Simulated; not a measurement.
Method: DFT PBE, scalar-relativistic, plane waves, PAW. All cells share a 420 eV cutoff and Γ-centred k meshes spaced at most about 0.3 Å⁻¹ (about 0.25 or finer for metals, 2π included). No spin polarisation.

These are static total energies at zero pressure.

Two forms of Sc3AlP were relaxed alike.

A.

```
CELL_PARAMETERS angstrom
5.00790 0.00000 0.00000
0.00000 5.00790 0.00000
0.00000 0.00000 5.00790
ATOMIC_POSITIONS crystal
Sc 0.50000 0.00000 0.00000
Sc 0.00000 0.50000 0.00000
Sc 0.00000 0.00000 0.50000
Al 0.00000 0.00000 0.00000
P 0.50000 0.50000 0.50000
```

B.

```
CELL_PARAMETERS angstrom
4.85914 0.00000 0.00000
0.00000 4.85914 0.00000
0.00000 0.00000 4.85914
ATOMIC_POSITIONS crystal
Sc 0.50000 0.00000 0.00000
Sc 0.00000 0.50000 0.00000
Sc 0.00000 0.00000 0.50000
Al 0.50000 0.50000 0.50000
P 0.00000 0.00000 0.00000
```

**Question.** Which arrangement of the elements on these sites is preferred, and by what margin?

**Answer.** B is lower, by 0.88 eV/atom. The two share one framework of sites and differ in which element sits where. A has the antiperovskite type, space group Pm-3m (No. 221), 25.1 Å³/atom and no gap on its mesh; B has the antiperovskite type, space group Pm-3m (No. 221), 22.9 Å³/atom and no gap. Counting Al or Sc atoms around P (for each partner element, those within 1.25 times its shortest distance or 1.15 times the sum of covalent radii, where it is the nearest in units of that sum or under 1.3; the shortest distance is added where it is long for a bond), A has P 12 from 3.5 Å and B has P 6. The denser one is the lower, and pressure would at first widen the difference. Both come from invented guesses. Shaken at random and relaxed again, B came back.
